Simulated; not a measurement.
## A decomposition energy, worked out: Si5GeC6

These are results of DFT PBE, scalar-relativistic, plane waves, PAW, not measurements. Settings: cutoff 420 eV, Γ-centred meshes spaced at most about 0.3 Å⁻¹ (2π included), Gaussian smearing. No spin polarisation.

Energies over the elements count from the elements' standard structures at the same level, with no fitted energy shifts.

Temperature and zero-point effects are left out. The reference form of C is held partly by dispersion forces, which this level lacks.

A trial structure of Si5GeC6 (reached from: Si and Ge ordered on zinc blende sites; relaxed: space group P3m1 (No. 156), a = 3.124 Å, c = 15.309 Å) has a formation energy of -0.085 eV/atom. At its composition the lowest mixture among the elements and 5 reference phases computed alike (others may be missing) consists of these:

```
       phase             source  ΔE_f (eV/atom)
  Ge (solid)            element          -0.003
   C (solid)            element           0.000
SiC (P6_3mc)  Materials Project          -0.204
```

The lowest database cell of Ge (-0.003) lies slightly below the reference, hence the non-zero entry.

Q: Write the balanced decomposition and find its energy per atom, per formula unit and per mole of formula units.

A: Balancing Si, Ge and C gives Si5GeC6 → Ge + C + 5 SiC. The left side holds 12 atoms, and the products take 1/12 (Ge), 1/12 (C) and 10/12 (SiC) of them. The mixture therefore lies at 1/12 × (-0.003) + 1/12 × (0.000) + 10/12 × (-0.204) = -0.170 eV/atom. The reaction energy is -0.170 − (-0.085) = -0.085 eV/atom. Times 12 atoms that is -1.020 eV per Si5GeC6, and times 96.485 it is -98 kJ per mole of Si5GeC6. Decomposition is downhill, so the trial structure is unstable against this mixture.
